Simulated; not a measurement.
LaScN₂, ordered on the wurtzite lattice (P3m1) with 8 atoms a cell (it has left that coordination) at its r2SCAN geometry, run in a plane-wave code at 2 levels of theory. No magnetic order. The prototype was imposed, so other structures may be more stable.

The PBE+SOC input:
```yaml
crystal:
  lattice:
    - [3.8974523921, 0.0, 0.0]
    - [-1.9487261961, 3.3752927816, 0.0]
    - [0.0, 0.0, 10.8861347019]
  atoms:
    - { symbol: Sc, position: [0.3333333333, 0.6666666667, 0.0168428287] }
    - { symbol: La, position: [0.3333333333, 0.6666666667, 0.4589153844] }
    - { symbol: Sc, position: [0.6666666667, 0.3333333333, 0.2153959587] }
    - { symbol: La, position: [0.6666666667, 0.3333333333, 0.7576919687] }
    - { symbol: "N", position: [0.3333333333, 0.6666666667, 0.2005215695] }
    - { symbol: "N", position: [0.3333333333, 0.6666666667, 0.6991392712] }
    - { symbol: "N", position: [0.6666666667, 0.3333333333, 0.4057578793] }
    - { symbol: "N", position: [0.6666666667, 0.3333333333, 0.9957351395] }
kpoints:
  mp_grid: { grid: [12, 12, 2] }
  band_path:
    path:
      - [0.0, 0.0, 0.0]
      - [0.5, 0.0, 0.0]
      - [0.3333333333, 0.3333333333, 0.0]
      - [0.0, 0.0, 0.5]
      - [0.5, 0.0, 0.5]
      - [0.3333333333, 0.3333333333, 0.5]
    npoints: 1
hamiltonian:
  xc: pbe
scf:
  occupations: { method: fixed }
  n_extra_bands: 12
magnetization:
  noncollinear: true
  spin_orbit: true
output:
  forces: true
  stress: true
  eigenvalues: true
```

Main results, then, where recorded, the levels near the gap in eV from the Fermi energy (columns number the bands from 0), one row a point of the path (Γ, M, K, A, L, H):
```
Crystal: 8 atoms, lattice volume = 143.208 Å³
Symmetry: 6 space group operations + 6 with time reversal
Magnetic group: BNS 156.50 (UNI 1280)
```
```
Basis set: ecut = 420 eV, 2833 PW (Γ)
k-points: 38 of 288 (time reversal used)
SCF 1 converged in 11 iterations: F = -18329.998094 eV  dr2 = 7.49e-8
Free energy (F): -18329.998094 eV
Fermi energy:    9.322539 eV
--- Forces (eV/Å), atoms counted from 1 ---
  atom   1  Sc      0.00000      0.00000    -0.09591
  atom   2  La      0.00000      0.00000      0.00463
  atom   3  Sc      0.00000      0.00000    -0.03829
  atom   4  La      0.00000      0.00000      0.04655
  atom   5  N       0.00000      0.00000      0.10071
  atom   6  N       0.00000      0.00000    -0.04416
  atom   7  N       0.00000      0.00000      0.05171
  atom   8  N       0.00000      0.00000    -0.02537
--- Stress (GPa, compression-positive) ---
        0.785807       0.000000       0.000000
        0.000000       0.785807       0.000000
        0.000000       0.000000       0.827022
  P = ⅓ Tr σ = 0.7995 GPa (7.995 kbar)
```
```tsv
band_58	band_59	band_60	band_61	band_62	band_63	band_64	band_65	band_66	band_67	band_68	band_69
-1.726	-1.726	-1.122	-1.122	-0.807	-0.807	1.640	1.640	2.884	2.884	2.956	2.956
-0.432	-0.432	-0.287	-0.287	-0.215	-0.215	2.024	2.024	2.654	2.654	2.898	2.898
-0.965	-0.947	-0.935	-0.925	-0.005	0.000	1.791	1.809	2.299	2.338	2.554	2.567
-1.781	-1.781	-1.481	-1.481	-1.105	-1.105	1.945	1.945	2.630	2.630	3.042	3.042
-0.475	-0.475	-0.365	-0.365	-0.297	-0.297	2.187	2.187	2.653	2.653	2.797	2.797
-0.904	-0.882	-0.740	-0.739	-0.262	-0.258	1.858	1.888	2.145	2.169	2.587	2.649
```

With PBE+SOC the valence top lies at K and the conduction bottom at Γ, 1.64 eV higher; the smallest vertical gap, at K, is 1.79 eV.

**Question.** In the first input these blocks are replaced (the band path and keys that only write files left aside):
```yaml
hamiltonian:
  xc: r2scan
scf:
  occupations: { method: fixed }
  n_extra_bands: 6
```
(magnetization left out)
What comes out?

**Answer.**
```
Basis set: ecut = 500 eV, 3669 PW (Γ)
k-points: 38 of 288 (time reversal used)
SCF 1 converged in 9 iterations: F = -18363.004932 eV  dr2 = 3.02e-8
Free energy (F): -18363.004932 eV
Fermi energy:    9.219768 eV
--- Forces (eV/Å), atoms counted from 1 ---
  atom   1  Sc      0.00000      0.00000      0.00029
  atom   2  La      0.00000      0.00000    -0.00150
  atom   3  Sc      0.00000      0.00000    -0.00288
  atom   4  La      0.00000      0.00000      0.00139
  atom   5  N       0.00000      0.00000      0.00091
  atom   6  N       0.00000      0.00000      0.00003
  atom   7  N       0.00000      0.00000      0.00214
  atom   8  N       0.00000      0.00000    -0.00044
--- Stress (GPa, compression-positive) ---
       -0.005403       0.000000       0.000000
        0.000000      -0.005403       0.000000
        0.000000       0.000000       0.002715
  P = ⅓ Tr σ = -0.0027 GPa (-0.027 kbar)
```
```tsv
band_29	band_30	band_31	band_32	band_33	band_34
-1.840	-1.179	-0.851	1.974	3.254	3.319
-0.382	-0.307	-0.290	2.296	2.972	3.254
-1.000	-0.974	0.000	2.070	2.612	2.854
-1.898	-1.532	-1.123	2.258	2.987	3.412
-0.402	-0.401	-0.389	2.465	2.985	3.117
-0.934	-0.741	-0.262	2.154	2.430	2.915
```
With r2SCAN the valence top lies at K and the conduction bottom at Γ, 1.97 eV higher; the smallest vertical gap, at K, is 2.07 eV. The mean stress is close to zero (0.00 GPa).

Totals of different functionals, or with and without spin-orbit coupling, can't be compared.

Only the levels marked +SOC include spin-orbit coupling.

Cost: 5 timed runs behind this (inputs of 8 atoms) needed 18 to 94 s of wall time each (median 27 s), on 2 threads of AMD EPYC 7R13 (Zen 3), plus one NVIDIA H100 GPU for one of the runs. Among them: PBE band structure, 18 s on 2 threads; r2SCAN single point, 20 s on 2 threads; PBE relaxation, 64 s on 2 threads; r2SCAN relaxation, 94 s on 2 threads. Launch command of the longest: `dft run input.yaml --threads 2 --pin off --max-ram 20275MiB --backend cpu --events-out ev --progress --plain --runs-dir out`. The times give a sense of scale, and aren't a controlled comparison. The hosts were shared, and the program was a development build.
